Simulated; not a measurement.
## Is this Al4W structure a true minimum?

It was reached by relaxing an invented guess, and it needn't be the stable form of this composition.

Theory: DFT PBE, scalar-relativistic, plane waves, PAW. Cutoff 420 eV; k points 8×8×8 on the computed 5-atom cell (Γ-centred); Gaussian smearing, width 0.01 eV; no spin polarisation.

The cell below (5 atoms, space group Im-3m (No. 229)) is relaxed within its symmetry.

```cif
data_structure
_symmetry_space_group_name_H-M 'P 1'
_symmetry_Int_Tables_number 1
_cell_length_a 5.1258
_cell_length_b 5.1258
_cell_length_c 5.1258
_cell_angle_alpha 109.471
_cell_angle_beta 109.471
_cell_angle_gamma 109.471
_cell_volume 103.67
loop_
_atom_site_label
_atom_site_type_symbol
_atom_site_fract_x
_atom_site_fract_y
_atom_site_fract_z
_atom_site_occupancy
Al1 Al 0.00000 0.00000 0.50000 1
Al2 Al 0.50000 0.00000 0.00000 1
Al3 Al 0.00000 0.50000 0.00000 1
Al4 Al 0.50000 0.50000 0.50000 1
W1 W 0.00000 0.00000 0.00000 1
```

For the test a repeat of it with 10 atoms (edges 5.13, 5.13, 8.37 Å) was strained at random (σ = 1.5 % a component), the atoms were moved at random (σ = 0.15 Å), and all was relaxed again on a coarse 4×4×4 mesh (in the run’s order of axes) with 0.20 eV smearing, with no symmetry imposed.

Spin–orbit coupling, which can matter for W, is left out.

Question: Is the structure stable against such a distortion?

Answer: It returns, within 1 meV/atom of the unmoved cell on that mesh and with the same symmetry when read at 0.1 Å. So it is stable against the distortions that fit this cell and that this random move excites. Modes that don't fit the cell aren't tested.

Wall times, where recorded: PBE single point (10 atoms), 6.7 s; PBE cell relaxation (2 runs, 5 to 10 atoms), 8.5 s to 2 min each. They ran on one thread of Arm Neoverse V2. Launch command: `dft run input.yaml --threads 1 --pin off --max-ram 2560MiB --backend cpu --events-out ev --progress --plain --runs-dir out`. Each time covers all that its run computed. The hosts were shared, so the times are rough. The program was a development build.
